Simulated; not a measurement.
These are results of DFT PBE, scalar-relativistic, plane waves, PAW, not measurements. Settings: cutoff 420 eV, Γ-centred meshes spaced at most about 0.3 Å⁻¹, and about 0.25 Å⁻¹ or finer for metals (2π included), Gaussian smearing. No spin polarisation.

These are static total energies at zero pressure.

Two relaxed structures of Ga3BiO4:

A.

```yaml
crystal:
  lattice:
    - [-2.17140, 2.17140, 6.39376]
    - [2.17140, -2.17140, 6.39376]
    - [2.17140, 2.17140, -6.39376]
  atoms:
    - { symbol: Ga, position: [0.25000, 0.75000, 0.50000] }
    - { symbol: Ga, position: [0.75000, 0.25000, 0.50000] }
    - { symbol: Ga, position: [0.00000, 0.00000, 0.00000] }
    - { symbol: Bi, position: [0.50000, 0.50000, 0.00000] }
    - { symbol: O, position: [0.09073, 0.09073, 0.51296] }
    - { symbol: O, position: [0.42223, 0.90927, 0.00000] }
    - { symbol: O, position: [0.57778, 0.57778, 0.48704] }
    - { symbol: O, position: [0.90927, 0.42223, 0.00000] }
```

B.

```yaml
crystal:
  lattice:
    - [3.59027, 0.00000, 0.00000]
    - [0.00000, 3.59027, 0.00000]
    - [0.00000, 0.00000, 9.21484]
  atoms:
    - { symbol: Ga, position: [0.00000, 0.00000, 0.78695] }
    - { symbol: Ga, position: [0.00000, 0.00000, 0.21305] }
    - { symbol: Ga, position: [0.50000, 0.50000, 0.00000] }
    - { symbol: Bi, position: [0.50000, 0.50000, 0.50000] }
    - { symbol: O, position: [0.00000, 0.50000, 0.86354] }
    - { symbol: O, position: [0.50000, 0.00000, 0.13646] }
    - { symbol: O, position: [0.00000, 0.50000, 0.13646] }
    - { symbol: O, position: [0.50000, 0.00000, 0.86354] }
```

Question: Which is lower in energy, and by how much?

Answer: A is lower, by 222 meV/atom. A has space group I-42m (No. 121), 15.1 Å³/atom and no gap on its mesh; B has space group P4/mmm (No. 123), 14.8 Å³/atom and no gap. Counting O atoms around Bi and Ga (those within 1.25 times the shortest such distance or 1.15 times the sum of covalent radii, 1.27 where that leaves under three; the shortest distance is added where it exceeds 1.18 times the sum of covalent radii; a slash parts the counts of unlike sites), A has Ga 4/4 from 2.6 Å, Bi 4 from 2.6 Å and B has Ga 4/8, Bi 8 from 3.8 Å. In A, Ga on a site of symmetry -4 is surrounded by 4 O at 1.88 Å; around Bi lie 4 O at 2.59 Å and 4 Ga at 3.07 Å; O has 2 Ga at 1.88 Å, 1 Bi at 2.59 Å and 1 Ga at 2.64 Å; 1 more site not described. In B, Ga on a site of symmetry 4mm is surrounded by 4 O at 1.93 Å, 4 Ga at 3.21 Å, 4 Ga at 3.59 Å and 4 Bi at 3.67 Å; Bi has 4 Bi at 3.59 Å, 8 Ga at 3.67 Å and 8 O at 3.80 Å; O is surrounded by 2 Ga at 1.93 Å, 2 Ga at 2.19 Å, 5 O at 2.51–2.54 Å, 8 O at 3.57–3.59 Å, 2 Ga at 3.69 Å and 2 Bi at 3.80 Å; 1 more site not described. Both come from invented guesses.

No dispersion correction is applied, so the spacing and binding between layers, chains or molecules are poorly described (P4/mmm), and this can change margins and order among such cells. These runs have no spin–orbit coupling, which can matter for Bi. Cells relaxed within their symmetry can be saddle points.
